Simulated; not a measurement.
# What a trial cell of Be₃Sn relaxes into

Level of theory: DFT PBE, scalar-relativistic, plane waves, PAW. Cutoff 420 eV, Γ-centred k mesh, Gaussian smearing, no spin polarisation in the final step.

Be₃Sn was placed on the A15 structure type (Pm-3n, No. 223), with Sn in place of Si, Be in place of Cr, at a guessed volume.

```
CELL_PARAMETERS angstrom
4.64874 0.00000 0.00000
0.00000 4.64874 0.00000
0.00000 0.00000 4.64874
ATOMIC_POSITIONS crystal
Be 0.00000 0.50000 0.25000
Be 0.00000 0.50000 0.75000
Be 0.25000 0.00000 0.50000
Be 0.75000 0.00000 0.50000
Be 0.50000 0.75000 0.00000
Be 0.50000 0.25000 0.00000
Sn 0.00000 0.00000 0.00000
Sn 0.50000 0.50000 0.50000
```

Cell and atoms relax at zero pressure; the relaxation can't lower the symmetry of the start.

The zero of energy is the elements' standard structures at the same level; no fitted shifts are applied.

(1) What does it relax into?

(2) What are its volume, energy, density and gap?

Answers

(1) It keeps Pm-3n (No. 223). The result has the A15 structure. Conventional cell: a = 4.708 Å. Be is coordinated by 2 Be at 2.35 Å, 4 Sn at 2.63 Å and 8 Be at 2.88 Å; Sn has 12 Be at 2.63 Å.

Space group Pm-3n (No. 223). a = 4.708 Å, b = 4.708 Å, c = 4.708 Å, α = 90.00°, β = 90.00°, γ = 90.00°
| atom | site | symmetry | x | y | z |
| --- | --- | --- | --- | --- | --- |
| Be | 6c | -4m.2 | 0.0000 | 0.5000 | 0.2500 |
| Sn | 2a | m-3. | 0.0000 | 0.0000 | 0.0000 |

(2) The volume per atom is 13.05 Å³. The density is 4.64 g/cm³. The energy over the elements is 0.64 eV/atom and the gap on the 8×8×8 mesh is 0 eV (a metal).

The final run used a 8×8×8 mesh on its 8-atom cell and 0.10 eV smearing. For metals, differences of a few meV/atom aren't resolved. Symmetry constrained the relaxation, so the result can be a saddle point.

Cost: 2 runs of about 0.4 core-minutes in all, on Arm Neoverse V2 (shared hosts).